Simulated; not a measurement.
Below is a relaxed structure of Ti3AlN4. The cell was found from a structure generator's guess, not taken from experiment.

All numbers below come from DFT PBE, scalar-relativistic, plane waves, PAW. Cutoff 420 eV, Γ-centred mesh, Gaussian smearing, no spin polarisation.

```cif
data_structure
_symmetry_space_group_name_H-M 'P 1'
_symmetry_Int_Tables_number 1
_cell_length_a 5.1656
_cell_length_b 5.1656
_cell_length_c 5.1656
_cell_angle_alpha 131.877
_cell_angle_beta 131.877
_cell_angle_gamma 70.424
_cell_volume 74.88
loop_
_atom_site_label
_atom_site_type_symbol
_atom_site_fract_x
_atom_site_fract_y
_atom_site_fract_z
_atom_site_occupancy
Ti1 Ti 0.75000 0.25000 0.50000 1
Ti2 Ti 0.25000 0.75000 0.50000 1
Ti3 Ti 0.50000 0.50000 0.00000 1
Al1 Al 0.00000 0.00000 0.00000 1
N1 N 0.50000 0.00000 0.50000 1
N2 N 0.00000 0.50000 0.50000 1
N3 N 0.23554 0.23554 0.00000 1
N4 N 0.76446 0.76446 0.00000 1
```

The zero of energy is the elements' standard structures at the same level (N₂ as a molecule); no fitted shifts are applied.

(1) Find its symmetry and describe it.

(2) How far does it lie from the elements in energy?

(3) Is it a metal?

Answers

(1) I4/mmm (No. 139), with Ti and Al ordered on rock salt sites. Conventional cell: a = 4.212 Å, c = 8.441 Å. Ti on a site of symmetry -4m2 has 6 N at 2.11 Å, 8 Ti at 2.98 Å and 4 Al at 2.98 Å; Ti on a site of symmetry 4/mmm has 6 N at 2.11–2.23 Å, 4 Al at 2.98 Å and 8 Ti at 2.98 Å; Al has 6 N at 1.99–2.11 Å and 12 Ti at 2.98 Å; N on a site of symmetry mmm is surrounded by 2 Al at 2.11 Å and 4 Ti at 2.11 Å; 1 more site not described.

(2) −1.51 eV/atom.

(3) Yes, bands cross the Fermi level on the 12×12×12 mesh.

The last run used a 12×12×12 mesh for its 8-atom cell and Gaussian smearing of 0.10 eV. Symmetry constrained the relaxation, so the result can be a saddle point. Another cell of Ti3AlN4 relaxed alike, in P4/mmm, lies 25 meV/atom lower, so this cell isn't the stable form at this level.

Wall time of the runs with 8 atoms in the input, where recorded: PBE single point, 74 s; PBE cell relaxation (3 runs), 2.8 to 5.9 min each. They ran on one thread of Intel Xeon at 2.5 GHz (Skylake/Cascade Lake). Launch command: `dft run input.yaml --threads 1 --pin off --max-ram 2560MiB --backend cpu --events-out ev --progress --plain --runs-dir out`. The times give a sense of scale, and aren't a controlled comparison. The hosts were shared, and the program was a development build.
